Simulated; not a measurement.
These are results of DFT PBE, scalar-relativistic, plane waves, PAW, not measurements. All cells share a 420 eV cutoff and Γ-centred k meshes spaced at most about 0.3 Å⁻¹ (about 0.25 or finer for metals, 2π included). Spin is collinear in cells that carry moments; the others ran without spin or lost their moments.

Each guess is relaxed in cell and atoms at zero pressure, on a coarse mesh first where it starts far from rest and then on a converged one. The steps can't lower the symmetry of the start, but it can rise. Energies are static (0 K, no zero-point motion).

Two unrelaxed guesses for Yb2Ti:

A.

```
CELL_PARAMETERS angstrom
4.40224 0.00000 0.00000
0.00000 4.40224 0.00000
0.00000 0.00000 2.90001
ATOMIC_POSITIONS crystal
Yb 0.00000 0.50000 0.50000
Yb 0.50000 0.00000 0.50000
Ti 0.00000 0.00000 0.00000
```

B.

```
CELL_PARAMETERS angstrom
-2.35582 2.35582 2.64128
2.35582 -2.35582 2.64128
2.35582 2.35582 -2.64128
ATOMIC_POSITIONS crystal
Yb 0.50000 0.00000 0.50000
Yb 0.00000 0.50000 0.50000
Ti 0.00000 0.00000 0.00000
```

Problem. Which guess leads to the lower structure, and by how much?

Solution. A ends lower, by 0.55 eV/atom. A: P4/mmm at 18.7 Å³/atom → P4/mmm at 30.9 Å³/atom; B: I4/mmm at 19.5 Å³/atom → I4/mmm at 30.8 Å³/atom. Counting all near atoms (those within 1.25 times the shortest distance at each site; a plus sign parts nearer from farther groups), the end of A has Yb 6+4, Ti 10 and the end of B has Yb 2+2, Ti 4. End of A. Conventional cell: a = 5.287 Å, c = 3.312 Å. Yb has 4 Ti at 3.12 Å, 2 Yb at 3.31 Å and 4 Yb at 3.74 Å; Ti has 8 Yb at 3.12 Å and 2 Ti at 3.31 Å. End of B. Conventional cell: a = 5.488 Å, c = 6.140 Å. Yb is surrounded by 2 Ti at 2.74 Å, 2 Yb at 3.07 Å and 4 Yb at 3.88 Å; Ti is surrounded by 4 Yb at 2.74 Å.

Ends held by symmetry can be saddle points. Neither end is the lowest form computed: that has Yb and Ti ordered on fcc sites, space group P-3m1 (No. 164) and lies 248 meV/atom below the better end. Even the lowest of the cells shown lies +0.55 eV/atom against the elements. The 4f shell of Yb is treated without a Hubbard U. The magnetic state reached may not be the lowest. Some structure types and database cells were kept out of the candidates from the start, so a known form may be missing.
